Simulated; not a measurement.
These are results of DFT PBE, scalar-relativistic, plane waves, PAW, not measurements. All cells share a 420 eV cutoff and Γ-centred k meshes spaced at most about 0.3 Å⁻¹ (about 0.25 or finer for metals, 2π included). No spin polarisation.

All energies are static (0 K, no zero-point motion).

Task: Order these relaxed structures of Pd3PtSe4 by energy, lowest first, with the energy over the lowest of them.
A.

```
CELL_PARAMETERS angstrom
5.28791 0.00000 0.00000
0.00000 5.28791 0.00000
0.00000 0.00000 5.28791
ATOMIC_POSITIONS crystal
Pd 0.00000 0.50000 0.50000
Pd 0.50000 0.00000 0.50000
Pd 0.50000 0.50000 0.00000
Pt 0.00000 0.00000 0.00000
Se 0.50000 0.00000 0.00000
Se 0.50000 0.50000 0.50000
Se 0.00000 0.00000 0.50000
Se 0.00000 0.50000 0.00000
```

B.

```
CELL_PARAMETERS angstrom
3.72566 0.00000 0.00000
0.00000 3.72691 0.00000
0.00000 0.00000 12.93524
ATOMIC_POSITIONS crystal
Pd 0.50000 0.50000 0.75041
Pd 0.50000 0.50000 0.24959
Pd 0.00000 0.00000 0.50000
Pt 0.00000 0.00000 0.00000
Se 0.50000 0.00000 0.62488
Se 0.50000 0.00000 0.37512
Se 0.50000 0.00000 0.12391
Se 0.50000 0.00000 0.87609
```

Result: B (0 meV/atom), A (160 meV/atom). Forms: B Pmmm; A Pm-3m. Counting Se atoms around Pd and Pt (those within 1.25 times the shortest such distance or 1.15 times the sum of covalent radii): B has Pd 4, Pt 4; A has Pd 6, Pt 6. Both come from invented guesses. The lowest form computed isn't among them: it has space group P4_2/m (No. 84), 20.5 Å³/atom and lies 18 meV/atom below the best shown.

These runs have no spin–orbit coupling, which can matter for Pt. Cells relaxed within their symmetry can be saddle points. Some candidate types were left out of the draw beforehand, so a known form may be missing.
